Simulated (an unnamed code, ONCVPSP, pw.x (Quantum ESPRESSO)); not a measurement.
**C (Z = 6): does the ONCV potential hold in the solid?**

```
Element                 : C (Z = 6)
Generator               : ONCVPSP 4.0.1.1 (patched build)
Type                    : optimised norm-conserving Vanderbilt (ONCV)
Functional              : PBEsol
Relativity              : scalar-relativistic
Frozen core             : [He]
Valence charge          : 4
Reference configuration : 2s2 2p2
Partial waves           : 2s: rc 1.00 bohr, ncon 4, nbas 9, qcut 10.8 1/bohr, 1 projector; 2p: rc 3.05 bohr, ncon 4, nbas 8, qcut 5.2 1/bohr, 1 projector; d scattering state at 0.05 Ha: rc 2.85 bohr, ncon 4, nbas 9, qcut 5 1/bohr, 3 projectors, debl 2 Ha
Local potential         : polynomial inside 1.00 bohr (lpopt 5, dvloc0 -1 Ha)
Core correction         : Teter function, fcfact 5, rcfact 1.45
```

Crystal test: diamond C in pw.x 7.5, no spin, 13³ k-points, Fermi–Dirac smearing 0.01 Ry, cutoffs 65/260 Ry. The lattice is a test structure that the element need not adopt, and mesh and smearing are coarse.

pw.x input:

```
&control
  calculation='scf', prefix='x', pseudo_dir='./', outdir='./tmp', tstress=.true., disk_io='none'
/
&system
  ibrav=0, nat=2, ntyp=1, ecutwfc=65, ecutrho=260, nbnd=11,
  occupations='smearing', smearing='fd', degauss=0.01
/
&electrons
  conv_thr=1e-09, mixing_beta=0.4, electron_maxstep=70
/
ATOMIC_SPECIES
C 1.0 C.UPF
CELL_PARAMETERS angstrom
  0.00000000 1.77559657 1.77559657
  1.77559657 0.00000000 1.77559657
  1.77559657 1.77559657 0.00000000
ATOMIC_POSITIONS crystal
C 0.0000 0.0000 0.0000
C 0.2500 0.2500 0.2500
K_POINTS automatic
13 13 13 0 0 0
```

```bash
pw.x < C.scf.in > C.scf.out
```

Q: How does the run end?

A: It converges; the pressure is -183.13 GPa against 1.03 GPa from all-electron LAPW. The largest radius (3.05 bohr) exceeds half the bond length (1.45 bohr), so the spheres overlap, which is one possible source of error among others. The pseudo pressure rises with volume over the whole range, a mechanical instability. A pressure error of this size marks a broken potential; the numbers have no physical meaning. The log shows:

```
     number of electrons       =         8.00
     number of Kohn-Sham states=           11
     kinetic-energy cutoff     =      65.0000  Ry
     charge density cutoff     =     260.0000  Ry
     scf convergence threshold =      1.0E-09
     Exchange-correlation= PBESOL
     number of k points=    84  Fermi-Dirac smearing, width (Ry)=  0.0100
     iteration #  1     ecut=    65.00 Ry     beta= 0.40
     total energy              =     -23.61146085 Ry
     estimated scf accuracy    <       0.13179931 Ry
     iteration #  2     ecut=    65.00 Ry     beta= 0.40
     total energy              =     -23.60061779 Ry
     estimated scf accuracy    <       0.03769938 Ry
     iteration #  3     ecut=    65.00 Ry     beta= 0.40
     total energy              =     -23.60246859 Ry
     estimated scf accuracy    <       0.00028897 Ry
     iteration #  4     ecut=    65.00 Ry     beta= 0.40
     total energy              =     -23.60251964 Ry
     estimated scf accuracy    <       0.00001393 Ry
     iteration #  5     ecut=    65.00 Ry     beta= 0.40
     total energy              =     -23.60252162 Ry
     estimated scf accuracy    <       0.00000023 Ry
     iteration #  6     ecut=    65.00 Ry     beta= 0.40
     total energy              =     -23.60252166 Ry
     estimated scf accuracy    <       0.00000005 Ry
     iteration #  7     ecut=    65.00 Ry     beta= 0.40
     the Fermi energy is    15.5979 ev
!    total energy              =     -23.60252166 Ry
     estimated scf accuracy    <          1.4E-10 Ry
     smearing contrib. (-TS)   =      -0.00000000 Ry
     The total energy is F=E-TS. E is the sum of the following terms:
     one-electron contribution =       8.67022655 Ry
     hartree contribution      =       1.63806235 Ry
     xc contribution           =      -8.22415797 Ry
     ewald contribution        =     -25.68665259 Ry
     convergence has been achieved in   7 iterations
          total   stress  (Ry/bohr**3)                   (kbar)     P=    -1831.31
     Message from routine punch:
     Nothing written, as per user request (disk_io='none')
```

One of the runs behind this, made with ONCVPSP, needed 2.3 s on one thread of Intel Xeon 6975P-C. Launch command: `oncvpsp.x < C.dat > C.out`. The host was shared, so the time is rough.
